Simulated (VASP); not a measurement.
## N: single point with PBE

Crystal: N.

```
N
1.0
    -1.21854    1.21854    1.21854
     1.21854   -1.21854    1.21854
     1.21854    1.21854   -1.21854
N
1
Direct
  0.00000 0.00000 0.00000
```

The real solid is made of molecules; this cell is a model form.

```yaml
Program: VASP 6.6.1
Task: single point
Functional: PBE
Potentials_or_basis: VASP PAW PBE potentials, release 64 (N)
Cutoff: 520 eV
k_mesh: 16 × 16 × 16
Occupations: fermi-dirac, width 0.05 eV
Spin: no spin polarisation
```

```
Pressure               : -0.3 GPa
Band gap on the k mesh : none (metal or under the smearing width)
```

Levels at points of the mesh, in eV from the Fermi level:
```csv
k point,band 1,band 2,band 3,band 4,band 5,band 6,band 7,band 8
"(0.00, 0.00, 0.00)",-20.40,4.46,4.46,4.46,24.99,34.16,34.16,34.16
"(0.50, 0.00, 0.00)",-12.78,-8.06,1.39,3.77,19.87,24.52,29.65,36.93
"(0.50, 0.50, 0.50)",-7.79,-2.73,-2.73,-2.73,14.39,14.39,38.92,38.92
```

It took 4.2 s on 1 thread of Intel(R) Xeon(R) 6975P-C (Granite Rapids), with other jobs on the host, peak memory 0.1 GiB.
